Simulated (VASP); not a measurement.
# AlN: G0W0 on PBE, by k mesh and long-wave term of the screening

AlN, F-43m (no. 216), 2 atoms in the cell. PBE, GW; PAW potentials Al_GW, N_GW (PBE set).

| k mesh | Long-wave term of the screening | Quasiparticle gap on the mesh (eV) | Gap of the starting point on the mesh (eV) | Quasiparticle gap at the zone centre (eV) | Starting gap at the zone centre (eV) | Correction of the gap between the band edges on the mesh (eV) | Time (s) |
|---|---|---|---|---|---|---|---|
| 3 × 3 × 3 | perturbation theory (k.p) | 5.61 | 4.14 | 5.61 | 4.14 | 1.46 | 9.7 |
| 3 × 3 × 3 | finite differences along k (LPEAD) | 5.95 | 4.14 | 5.95 | 4.14 | 1.81 | 11 |
| 4 × 4 × 4 | perturbation theory (k.p) | ? | ? | ? | ? | ? | 16 |
| 4 × 4 × 4 | finite differences along k (LPEAD) | 4.62 | 3.29 | 5.84 | 4.18 | 1.33 | 19 |
| 6 × 6 × 6 | perturbation theory (k.p) | 4.56 | 3.32 | 5.74 | 4.19 | 1.24 | 51 |
| 6 × 6 × 6 | finite differences along k (LPEAD) | 4.57 | 3.32 | 5.76 | 4.19 | 1.26 | 46 |

What would be expected in the open row?

Answer: Quasiparticle gap on the mesh (eV): 4.49, Gap of the starting point on the mesh (eV): 3.29, Quasiparticle gap at the zone centre (eV): 5.71, Starting gap at the zone centre (eV): 4.18, Correction of the gap between the band edges on the mesh (eV): 1.20.

Limits: rows 1, 2: the gaps are those between levels on the mesh, so a band edge that lies off it isn't seen; an odd mesh misses the points of the zone boundary, where band edges often lie; rows 3, 4, 5, 6: the gaps are those between levels on the mesh, so a band edge that lies off it isn't seen.

## Input of the first row

INCAR.step1:
```
SYSTEM = AlN
PREC     = Accurate       ! precision mode
ENCUT    = 500            ! plane-wave cutoff, eV
ISMEAR   = 0              ! smearing method
SIGMA    = 0.05           ! smearing width, eV
LASPH    = .True.         ! aspherical terms in the spheres
LREAL    = .False.        ! projectors in reciprocal space
GGA      = PE             ! functional
ALGO     = Normal         ! electronic algorithm
EDIFF    = 1E-8           ! SCF threshold, eV
NELM     = 150            ! most SCF steps
LWAVE    = .True.         ! write WAVECAR
LCHARG   = .False.        ! write CHGCAR
KPAR     = 4             
```

INCAR.step2, as INCAR.step1 but for:
```
- ALGO = Normal
- NELM = 150
+ ALGO = Exact
+ NELM = 1
+ ISTART = 1
+ NBANDS = 60
+ LOPTICS = .True.
```

INCAR.step3, as INCAR.step2 but for:
```
- ALGO = Exact
- NELM = 1
- EDIFF = 1E-8
- LWAVE = .True.
- LOPTICS = .True.
+ ALGO = EVGW0
+ NBANDSGW = 8
+ ENCUTGW = 130
+ NOMEGA = 50
+ PRECFOCK = Fast
+ LWAVE = .False.
+ NELMGW = 1
+ OMEGAMAX = 20
```

KPOINTS:
```
k-points
0
Gamma
  3 3 3
```

POSCAR:
```
AlN
1.0
    0.0000000000      2.1839935596      2.1839935596
    2.1839935596      0.0000000000      2.1839935596
    2.1839935596      2.1839935596      0.0000000000
Al N
1 1
Direct
    0.0000000000      0.0000000000      0.0000000000
    0.2500000000      0.2500000000      0.2500000000
```

Commands (each step's output is kept before the next begins):
```
cat potpaw_PBE.64/Al_GW/POTCAR potpaw_PBE.64/N_GW/POTCAR > POTCAR
cp INCAR.step1 INCAR
mpirun -np 4 vasp_std > vasp.out
cp INCAR.step2 INCAR
mpirun -np 4 vasp_std > vasp.out
cp INCAR.step3 INCAR
mpirun -np 4 vasp_std > vasp.out
```

Changes of the last row against the first:
```
(step 2)
+ LPEAD = True
(KPOINTS)
-  3 3 3
+  6 6 6
```

VASP 6.6.1 took 9.7 s on 4 cores (Intel Xeon Platinum 8259CL @ 2.50GHz (Skylake/Cascade Lake)), a shared host.
